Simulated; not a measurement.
All numbers below come from DFT PBE, scalar-relativistic, plane waves, PAW. Cutoff 420 eV, Γ-centred 12×12×12 mesh (4-atom cell), Gaussian smearing of 0.10 eV, no spin polarisation.

Formation energies are uncorrected and refer to the elements' standard structures at the same level.

Task: Suggest a trial structure for a cubic metal with formula Zr3Si, with a formation energy near −0.37 eV/atom and a density near 6.27 g/cm³, in a cell of 4 atoms. Its symmetry should be Pm-3m (No. 221).

Result: Zr3Si, space group Pm-3m (No. 221). Zr has 4 Si at 3.05 Å and 8 Zr at 3.05 Å; Si is surrounded by 12 Zr at 3.05 Å.

```xyz
4
Lattice="4.3085 0.0000 0.0000 0.0000 4.3085 0.0000 0.0000 0.0000 4.3085" Properties=species:S:1:pos:R:3 pbc="T T T"
Zr    2.1542    0.0000    2.1542
Zr    2.1542    2.1542    0.0000
Zr    0.0000    2.1542    2.1542
Si    0.0000    0.0000    0.0000
```

* Volume per atom: 19.99 Å³
* Density: 6.27 g/cm³
* Formation energy: −0.37 eV/atom
* Gap on the 12×12×12 mesh of the 4-atom cell: 0 eV (a metal)

The cell was found from a structure generator's guess, not taken from experiment. Other answers may fit too; this one was computed.

A structure relaxed within its symmetry needn't be a true minimum.

Wall times with 4 atoms in the input, where recorded: PBE single point (2 runs), 5.9 to 8.5 s each; PBE cell relaxation (2 runs), 62 to 72 s each. They ran on one thread of Intel Xeon at 2.5 GHz (Skylake/Cascade Lake). Each time covers all that its run computed. The hosts were shared, so the times are rough. The program was a development build.
